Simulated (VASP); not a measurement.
# MoS2 in VASP: single point with PBEsol+D3(BJ)

Aim: the single point of MoS2 with PBEsol+D3(BJ).

Program: VASP 6.6.1. These are calculated values, not measurements. Logs are shortened: lines on timing, memory, paths and dates and some standing lists are left out, and cuts for length are marked.

## (1) The structure

The cell holds a slab with vacuum, 3 atoms: a = 3.146 Å, b = 3.146 Å, c = 24.520 Å, α = 90.00°, β = 90.00°, γ = 120.00°.

The cell was built by a generator and needn't be a form met in nature.

## (2) Single point, PBEsol+D3(BJ)

File INCAR:

```
SYSTEM = MoS2
PREC = Accurate
ENCUT = 520
EDIFF = 1E-6
ISMEAR = 0
SIGMA = 0.04
LREAL = .False.
LASPH = .True.
NELM = 100
ALGO = Normal
ISIF = 2
LWAVE = .False.
LCHARG = .False.
LDIPOL = .True.
IDIPOL = 3
DIPOL = 0.5 0.5 0.380
GGA = PS
IVDW = 12
NBANDS = 20
```

File KPOINTS:

```
Automatic mesh
0
Gamma
  12 12 1
  0 0 0
```

File POSCAR:

```
MoS2
1.0
    3.1461890182      0.0000000000      0.0000000000
   -1.5730945091      2.7246796149      0.0000000000
    0.0000000000      0.0000000000     24.5200000000
S Mo
2 1
Direct
    0.6666666667      0.3333333333      0.3169164656
    0.6666666667      0.3333333333      0.4434799681
    0.3333333333      0.6666666667      0.3802091071
```

Potentials or basis: VASP PAW PBE potentials, release 64 (S, Mo_sv).

On the command line:

```console
> cat potpaw_PBE.64/S/POTCAR potpaw_PBE.64/Mo_sv/POTCAR > POTCAR
> mpirun -np 1 vasp_std > vasp.out
```

OUTCAR:

```text
SYSTEM = MoS2
   PREC = Accurate
   ENCUT = 520
   EDIFF = 1E-6
   ISMEAR = 0
   LREAL = .False.
   LASPH = .True.
   NELM = 100
   ISIF = 2
   GGA = PS
   IVDW = 12
 IVDW          = 12

 ion  position               nearest neighbor table
   1  0.667  0.333  0.317-   3 2.39   3 2.39   3 2.39
   2  0.667  0.333  0.443-   3 2.39   3 2.39   3 2.39
   3  0.333  0.667  0.380-   2 2.39   2 2.39   2 2.39   1 2.39   1 2.39   1 2.39

  LATTYP: Found a hexagonal cell.
 ALAT       =     3.1461890182
 C/A-ratio  =     7.7935559047

  Lattice vectors:

 A1 = (   3.1461890182,   0.0000000000,   0.0000000000)
 A2 = (  -1.5730945091,   2.7246796149,   0.0000000000)
 A3 = (   0.0000000000,   0.0000000000,  24.5200000000)

Analysis of symmetry for initial positions (statically):
=====================================================================
 Subroutine PRICEL returns:
 Original cell was already a primitive cell.

 Routine SETGRP: Setting up the symmetry group for a
 hexagonal supercell.

 Subroutine GETGRP returns: Found  6 space group operations
 (whereof  6 operations were pure point group operations)
 out of a pool of 24 trial point group operations.

The static configuration has the point symmetry C_3v.

Analysis of symmetry for dynamics (positions and initial velocities):
=====================================================================
 Subroutine PRICEL returns:
 Original cell was already a primitive cell.

 Routine SETGRP: Setting up the symmetry group for a
 hexagonal supercell.

 Subroutine GETGRP returns: Found  6 space group operations
 (whereof  6 operations were pure point group operations)
 out of a pool of 24 trial point group operations.

The dynamic configuration has the point symmetry C_3v.

 Subroutine INISYM returns: Found  6 space group operations
 (whereof  6 operations are pure point group operations),
 and found     1 'primitive' translations

----------------------------------------------------------------------------------------

                                     Primitive cell

  volume of cell :     210.1942

  direct lattice vectors                    reciprocal lattice vectors
     3.146189018  0.000000000  0.000000000     0.317844857  0.183507814  0.000000000
    -1.573094509  2.724679615  0.000000000     0.000000000  0.367015628  0.000000000
     0.000000000  0.000000000 24.520000000     0.000000000  0.000000000  0.040783034

  length of vectors
     3.146189018  3.146189018 24.520000000     0.367015628  0.367015628  0.040783034

  position of ions in fractional coordinates (direct lattice)
     0.666666667  0.333333333  0.316916466
     0.666666667  0.333333333  0.443479968
     0.333333333  0.666666667  0.380209107

  ion indices of the primitive-cell ions
   primitive index   ion index
                 1           1
                 2           2
                 3           3

----------------------------------------------------------------------------------------

 KPOINTS: Automatic mesh

Automatic generation of k-mesh.
 Grid dimensions read from file:
 generate k-points for:   12   12    1

 Generating k-lattice:

  Cartesian coordinates                     Fractional coordinates (reciprocal lattice)
     0.026487071  0.015292318  0.000000000     0.083333333 -0.000000000  0.000000000
     0.000000000  0.030584636  0.000000000     0.000000000  0.083333333  0.000000000
     0.000000000  0.000000000  0.040783034     0.000000000  0.000000000  1.000000000

  Length of vectors
     0.030584636  0.030584636  0.040783034

  Shift w.r.t. Gamma in fractional coordinates (k-lattice)
     0.000000000  0.000000000  0.000000000

 Subroutine IBZKPT returns following result:
 ===========================================

 Found     19 irreducible k-points:

 Following reciprocal coordinates:
            Coordinates               Weight
  0.000000  0.000000  0.000000      1.000000
  0.083333  0.000000  0.000000      6.000000
  0.166667  0.000000  0.000000      6.000000
  0.250000  0.000000  0.000000      6.000000
  0.333333  0.000000  0.000000      6.000000
  0.416667  0.000000  0.000000      6.000000
[... 11 lines left out ...]
  0.333333  0.250000  0.000000     12.000000
  0.333333  0.333333  0.000000      2.000000
   k-points           NKPTS =     19   k-points in BZ     NKDIM =     19   number of bands    NBANDS=     20
   number of dos      NEDOS =    301   number of ions     NIONS =      3
   total plane-waves  NPLWV = 110592
   dimension x,y,z NGX =    24 NGY =   24 NGZ =  192
   dimension x,y,z NGXF=    48 NGYF=   48 NGZF=  384
   ions per type =               2   1
   NGX,Y,Z   is equivalent  to a cutoff of  12.68, 12.68, 13.02 a.u.
   NGXF,Y,Z  is equivalent  to a cutoff of  25.36, 25.36, 26.04 a.u.
 SYSTEM =  MoS2
   PREC   = accura    normal or accurate (medium, high low for compatibility)
   ISTART =      0    job   : 0-new  1-cont  2-samecut
   ICHARG =      2    charge: 1-file 2-atom 10-const
   ISPIN  =      1    spin polarized calculation?
   LNONCOLLINEAR =      F non collinear calculations
   LSORBIT =      F    spin-orbit coupling
   LASPH  =      T    aspherical Exc in radial PAW
   ENCUT  =  520.0 eV  38.22 Ry    6.18 a.u.   5.85  5.85 45.59*2*pi/ulx,y,z
   NELM   =    100;   NELMIN=  2; NELMDL= -5     # of ELM steps
   EDIFF  = 0.1E-05   stopping-criterion for ELM
   LREAL  =      F    real-space projection
   EDIFFG = 0.1E-04   stopping-criterion for IOM
   NSW    =      0    number of steps for IOM
   IBRION =     -1    ionic relax: 0-MD 1-quasi-New 2-CG
   NFREE  =      0    steps in history (QN), initial steepest desc. (CG)
   ISIF   =      2    stress and relaxation
   ISYM   =      2    0-nonsym 1-usesym 2-fastsym
   POTIM  = 0.5000    time-step for ionic-motion
   TEBEG  =    0.0;   TEEND  =   0.0 temperature during run
   PSTRESS=    0.0 pullay stress
   NELECT =      26.0000    total number of electrons
   NUPDOWN=      -1.0000    fix difference up-down
   EMIN   =  10.00;   EMAX   =-10.00  energy-range for DOS
   EFERMI =   0.00;   METHOD = LEGACY
   ISMEAR =     0;   SIGMA  =   0.04  broadening in eV -4-tet -1-fermi 0-gaus
   EFERMI_NEDOS =   21; number of points for ismear=-14 and -15
   IALGO  =     38    algorithm
   IMIX   =      4    mixing-type and parameters
     AMIX     =   0.40;   BMIX     =  1.00
     AMIX_MAG =   1.60;   BMIX_MAG =  1.00
  volume/ion in A,a.u.               =      70.06       472.82
  Fermi-wavevector in a.u.,A,eV,Ry     =   0.815691  1.541433  9.052662  0.665352
  Thomas-Fermi vector in A             =   1.925825
   LORBIT       =      0    0 simple, 1 ext, 2 COOP (PROOUT), +10 PAW based schemes
   GGA     = PS    functional components
   LHFCALC =     F    Hartree Fock is set to
   AEXX    =    0.0000 exact exchange contribution
   IVDW    =    12    specifies the selected vdW correction
   LEPSILON=     F    determine dielectric tensor
   LRPA    =     F    only Hartree local field effects (RPA)
 non-spin polarized calculation
 Gauss-broadening in eV      SIGMA  =   0.04
  energy-cutoff  :      520.00
  volume of cell :      210.19
 maximum number of plane-waves:      5688
 NGX is ok and might be reduce to    24
   NGX = 11   NGY = 11   NGZ = 91

 dipolmoment           0.000000      0.000000     -0.000039 electrons x Angstroem

 number of electron      25.9999999 magnetization

 dipolmoment           0.000000      0.000000      0.000023 electrons x Angstroem

 Free energy of the ion-electron system (eV)
  ---------------------------------------------------
  ext. energy  EPLUGINS =         0.00000000
  ---------------------------------------------------
  free energy    TOTEN  =       -23.42438622 eV

  energy without entropy =      -23.42438622  energy(sigma->0) =      -23.42438622

 E-fermi :  -2.3928     XC(G=0):  -3.1640

 val. band max:       -2.7256951211   @ k =   0.3333   0.3333   0.0000
 cond. band min:      -0.9444147460   @ k =   0.3333   0.3333   0.0000
 fundamental gap:      1.7812803750
 Fermi energy:        -2.3928426113

 k-point     1 :       0.0000    0.0000    0.0000
  band No.  band energies     occupation
      1     -63.4182      2.00000
      2     -37.6281      2.00000
      3     -37.3723      2.00000
      4     -37.3723      2.00000
      5     -16.9381      2.00000
      6     -15.5571      2.00000
[... 12 lines left out ...]
     19       2.9538      0.00000
     20       3.3904      0.00000

 k-point     2 :       0.0833    0.0000    0.0000
  band No.  band energies     occupation
      1     -63.4153      2.00000
      2     -37.6223      2.00000
      3     -37.4018      2.00000
      4     -37.3789      2.00000
      5     -16.8288      2.00000
      6     -15.5132      2.00000
[... 12 lines left out ...]
     19       3.0927      0.00000
     20       3.5662      0.00000

 k-point     3 :       0.1667    0.0000    0.0000
  band No.  band energies     occupation
      1     -63.4071      2.00000
      2     -37.6064      2.00000
      3     -37.4816      2.00000
      4     -37.3971      2.00000
      5     -16.5178      2.00000
      6     -15.3887      2.00000
[... 12 lines left out ...]
     19       3.4988      0.00000
     20       3.9932      0.00000

 k-point     4 :       0.2500    0.0000    0.0000
  band No.  band energies     occupation
      1     -63.3960      2.00000
      2     -37.5891      2.00000
      3     -37.5846      2.00000
      4     -37.4217      2.00000
      5     -16.0567      2.00000
      6     -15.2056      2.00000
[... 314 lines left out ...]
 k-point    18 :       0.3333    0.2500    0.0000
  band No.  band energies     occupation
      1     -63.3695      2.00000
      2     -37.7259      2.00000
      3     -37.5947      2.00000
      4     -37.5327      2.00000
      5     -14.7185      2.00000
      6     -14.6464      2.00000
[... 12 lines left out ...]
     19       5.5801      0.00000
     20       6.6649      0.00000

 k-point    19 :       0.3333    0.3333    0.0000
  band No.  band energies     occupation
      1     -63.3680      2.00000
      2     -37.6943      2.00000
      3     -37.6443      2.00000
      4     -37.5298      2.00000
      5     -14.6329      2.00000
      6     -14.6019      2.00000
[... 12 lines left out ...]
     19       4.9390      0.00000
     20       6.9585      0.00000

------------------------ aborting loop because EDIFF is reached ----------------------------------------

 vacuum level on the upper side and lower side of the slab       (xc-potential included)        -0.008        -0.008

 Edisp (eV)   -0.73693

 E8    (eV) :    -0.4832

  FORCE on cell =-STRESS in cart. coord.  units (eV):
  Direction    XX          YY          ZZ          XY          YZ          ZX
  --------------------------------------------------------------------------------------
  -------------------------------------------------------------------------------------
  Total      -0.82885    -0.82885     0.10676    -0.00000    -0.00000     0.00000
  in kB      -6.31782    -6.31782     0.81373    -0.00000    -0.00000     0.00000
  external pressure =       -3.94 kB  Pullay stress =        0.00 kB

 VOLUME and BASIS-vectors are now :
 -----------------------------------------------------------------------------
  energy-cutoff  :      520.00
  volume of cell :      210.19
      direct lattice vectors                 reciprocal lattice vectors
     3.146189018  0.000000000  0.000000000     0.317844857  0.183507814  0.000000000
    -1.573094509  2.724679615  0.000000000     0.000000000  0.367015628  0.000000000
     0.000000000  0.000000000 24.520000000     0.000000000  0.000000000  0.040783034

 POSITION                                       TOTAL-FORCE (eV/Angst)
 -----------------------------------------------------------------------------------
      1.57309      0.90823      7.77079         0.000000     -0.000000     -0.038750
      1.57309      0.90823     10.87413        -0.000000      0.000000      0.047236
     -0.00000      1.81645      9.32273        -0.000000      0.000000     -0.008486
 -----------------------------------------------------------------------------------
    total drift:                                0.000000     -0.000000      0.000004

  FREE ENERGIE OF THE ION-ELECTRON SYSTEM (eV)
  ---------------------------------------------------
  free  energy   TOTEN  =       -24.1613123715 eV

  energy  without entropy=      -24.1613123715  energy(sigma->0) =      -24.16131237

 vacuum level on the upper side and lower side of the slab         3.221         3.221
```

Run time: 48 s. Hardware: 1 thread of Intel Xeon 6975P-C (Granite Rapids), shared host; peak memory 0.35 GiB.

What came out:

| Quantity | Value |
| --- | --- |
| Free energy | -24.1613 eV |
| Largest force | 0.047 eV/Å |
| Band gap on the k mesh | 1.78 eV, direct |
| Dispersion energy per atom | -0.246 eV |

Forces in eV/Å, atoms in the order of the input:
```
S    0.000  0.000 -0.039
S    0.000  0.000  0.047
Mo   0.000  0.000 -0.008
```

Caveat: the PAW data sets were made with another functional, which shifts forces and pressure a little.
